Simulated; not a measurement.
## Pressure against volume in Si₃C₄

The cell was found from a structure generator's guess, not taken from experiment.

Computed with DFT PBE, scalar-relativistic, plane waves, PAW. Cutoff 420 eV, Γ-centred 12×12×4 mesh (7-atom cell), Gaussian smearing of 0.10 eV, no spin polarisation.

```
Si C
1.0
     3.00417    0.00000    0.00000
    -1.50209    2.60169    0.00000
     0.00000    0.00000    8.89321
Si C
3 4
Direct
  0.00000 0.00000 0.50000
  0.66667 0.33333 0.17271
  0.33333 0.66667 0.82729
  0.00000 0.00000 0.08587
  0.33333 0.66667 0.62166
  0.00000 0.00000 0.91413
  0.66667 0.33333 0.37834
```

The cell was set to several volumes, with shape and atoms relaxed at each where symmetry leaves them free. Pressure is positive in compression, and energies count from the lowest row. No row has a gap on its mesh.

| row | V (Å³/atom) | P (GPa) | ΔE (meV/atom) |
| --- | --- | --- | --- |
| 1 | 8.738 | 33.92 | 113.9 |
| 2 | 9.036 | ? | ? |
| 3 | 9.334 | 14.51 | 25.7 |
| 4 | 9.632 | 6.74 | 6.1 |
| 5 | 9.930 | 0.03 | 0.0 |
| 6 | 10.228 | -5.76 | 5.5 |
| 7 | 10.526 | -10.75 | 21.0 |
| 8 | 10.923 | -16.33 | 54.8 |

**Question.** Find B = −V·ΔP/ΔV from rows 4 and 6 and from rows 1 and 3, and from the two its slope B′ and its value B0 at zero pressure.

**Answer.** Rows 4 and 6 give −(9.632 + 10.228)/2 × (-5.76 − (6.74))/(10.228 − 9.632) = 208.3 GPa at a mean pressure of 0.49 GPa. Rows 1 and 3 give −(8.738 + 9.334)/2 × (14.51 − (33.92))/(9.334 − 8.738) = 294.3 GPa at a mean pressure of 24.21 GPa. So B′ = (294.3 − 208.3)/(24.21 − (0.49)) = 3.63 and B0 = 208.3 − 3.63 × (0.49) = 206.5 GPa. A third-order Birch–Murnaghan fit to all the energies gives B0 = 207.1 GPa and B′ = 3.9.

**Question.** Estimate the pressure and energy of row 2.

**Answer.** From row 5, V0 = 9.930 × (1 + (0.03)/206.5) = 9.931 Å³/atom. Murnaghan's form P = (B0/B′)·[(V0/V)^B′ − 1] gives (206.5/3.63) × [(9.931/9.036)^3.63 − 1] = 23.26 GPa; the computed pressure is 23.50 GPa, so the estimate is off by -0.24 GPa. The work of compression from row 3, with the mean of the two pressures, gives ΔE = 25.7 + (23.26 + 14.51)/2 × (9.334 − 9.036)/160.2 × 1000 = 60.8 meV/atom (1 eV/Å³ = 160.2 GPa); the computed value is 60.8 meV/atom.

All volumes keep the k mesh of the relaxed cell. A later test with randomly moved atoms came back to the same energy, though modes that don't fit the test's cell weren't probed.

The pressure falls smoothly with volume and ever less steeply, so the lattice stiffens under compression, with no sign of a structural collapse in the range covered. The bulk modulus of about 207 GPa is close to that of ordinary SiC and far below diamond's, despite the extra carbon. The structure suggests why: only half the carbon forms C–C pairs, while one silicon in three sits in an octahedron of carbon, with longer and probably softer bonds than those of the tetrahedral silicon.

The same bonding accounts for the missing gap. Counting the C–C pairs as C₂⁶⁻ and the other carbons as C⁴⁻ requires fourteen electrons, but three Si⁴⁺ supply only twelve. The bonding states are therefore probably left partly empty, making this a hole metal, unlike semiconducting SiC. The energy minimum shows resistance to volume change, not stability against separation into SiC and carbon, the outcome expected from the known Si–C phase diagram.

Time and hardware: 9 of the runs behind this (inputs of 7 atoms; 1 unconverged or failed) lasted 32 to 69 s of wall time each (median 37 s), on one thread of Intel Xeon Platinum 8259CL (Skylake/Cascade Lake). Of these: PBE fixed-volume relaxation (7 runs), 32 to 47 s each; PBE cell relaxation, 38 s. Launch command: `dft run input.yaml --threads 1 --pin off --max-ram 2560MiB --backend cpu --events-out ev --progress --plain --runs-dir out`. Each time covers all that its run computed. The hosts were shared with other jobs. The program was a development build.
